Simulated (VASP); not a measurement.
# Fe: equation of state

Fe, Im-3m (no. 229), 1 atom in the cell. LDA; PAW potentials Fe (LDA set).

What the run is for: equation of state; Volumes (times the given one): 0.91, 0.94, 0.97, 1, 1.03, 1.06, 1.09.

## Input

INCAR:
```
GGA      = CA             # functional
ISPIN    = 2              # spin polarisation
MAGMOM   = 3              # initial moments
LORBIT   = 11             # projections on sites
ISMEAR   = -1             # smearing method
SIGMA    = 0.02           # smearing width, eV
LWAVE    = False          # write WAVECAR
LCHARG   = False          # write CHGCAR
ISIF     = 2              # what is computed and relaxed
NSW      = 0              # ionic steps
PREC     = Accurate       # precision mode
LASPH    = True           # aspherical terms in the spheres
LREAL    = False          # projectors in reciprocal space
ALGO     = Normal         # electronic algorithm
EDIFF    = 1E-7           # SCF threshold, eV
NELM     = 200            # most SCF steps
GGA_COMPAT= False        
ENCUT    = 710            # plane-wave cutoff, eV
LMAXMIX  = 4              # l up to which the mixer works
KPAR     = 4             
```

KPOINTS:
```
Automatic mesh
0
Gamma
  21 21 21
  0 0 0
```

POSCAR.step1:
```
Fe
1.0
   -1.3983421923      1.3983421923      1.3983421923
    1.3983421923     -1.3983421923      1.3983421923
    1.3983421923      1.3983421923     -1.3983421923
Fe
1
Direct
    0.0000000000      0.0000000000      0.0000000000
```

POSCAR.step2:
```
Fe
1.0
   -1.4135427549      1.4135427549      1.4135427549
    1.4135427549     -1.4135427549      1.4135427549
    1.4135427549      1.4135427549     -1.4135427549
Fe
1
Direct
    0.0000000000      0.0000000000      0.0000000000
```

POSCAR.step3:
```
Fe
1.0
   -1.4284232458      1.4284232458      1.4284232458
    1.4284232458     -1.4284232458      1.4284232458
    1.4284232458      1.4284232458     -1.4284232458
Fe
1
Direct
    0.0000000000      0.0000000000      0.0000000000
```

POSCAR.step4:
```
Fe
1.0
   -1.4430000000      1.4430000000      1.4430000000
    1.4430000000     -1.4430000000      1.4430000000
    1.4430000000      1.4430000000     -1.4430000000
Fe
1
Direct
    0.0000000000      0.0000000000      0.0000000000
```

POSCAR.step5:
```
Fe
1.0
   -1.4572880579      1.4572880579      1.4572880579
    1.4572880579     -1.4572880579      1.4572880579
    1.4572880579      1.4572880579     -1.4572880579
Fe
1
Direct
    0.0000000000      0.0000000000      0.0000000000
```

POSCAR.step6:
```
Fe
1.0
   -1.4713013028      1.4713013028      1.4713013028
    1.4713013028     -1.4713013028      1.4713013028
    1.4713013028      1.4713013028     -1.4713013028
Fe
1
Direct
    0.0000000000      0.0000000000      0.0000000000
```

POSCAR.step7:
```
Fe
1.0
   -1.4850525793      1.4850525793      1.4850525793
    1.4850525793     -1.4850525793      1.4850525793
    1.4850525793      1.4850525793     -1.4850525793
Fe
1
Direct
    0.0000000000      0.0000000000      0.0000000000
```

Commands (each step's output is kept before the next begins):
```
cat potpaw_LDA.64/Fe/POTCAR > POTCAR
cp POSCAR.step1 POSCAR
mpirun -np 4 vasp_std > vasp.out
cp POSCAR.step2 POSCAR
mpirun -np 4 vasp_std > vasp.out
cp POSCAR.step3 POSCAR
mpirun -np 4 vasp_std > vasp.out
cp POSCAR.step4 POSCAR
mpirun -np 4 vasp_std > vasp.out
cp POSCAR.step5 POSCAR
mpirun -np 4 vasp_std > vasp.out
cp POSCAR.step6 POSCAR
mpirun -np 4 vasp_std > vasp.out
cp POSCAR.step7 POSCAR
mpirun -np 4 vasp_std > vasp.out
```

## Result

- Equilibrium volume (A^3/atom): 10.458
- Bulk modulus (GPa): 293.4
- Pressure derivative of the modulus: 6.2

Energy over volume:

| Volume (A^3/atom) | Energy (eV/atom) | Pressure (GPa) |
|---|---|---|
| 10.9371 | -9.20231 | -11.68 |
| 11.2976 | -9.16943 | -17.72 |
| 11.6582 | -9.12341 | -22.87 |
| 12.0187 | -9.06765 | -26.40 |
| 12.3793 | -9.00545 | -28.89 |
| 12.7399 | -8.93782 | -31.08 |
| 13.1004 | -8.86585 | -32.60 |

The minimum lies outside the computed volumes, so the fit extrapolates.

Limits: The minimum lies outside the volumes run, so volume and modulus are extrapolated and a better centred series is needed.

VASP 6.6.1 took 96 s on 4 cores (Intel Xeon Platinum 8375C @ 2.90GHz (Ice Lake)), a shared host.
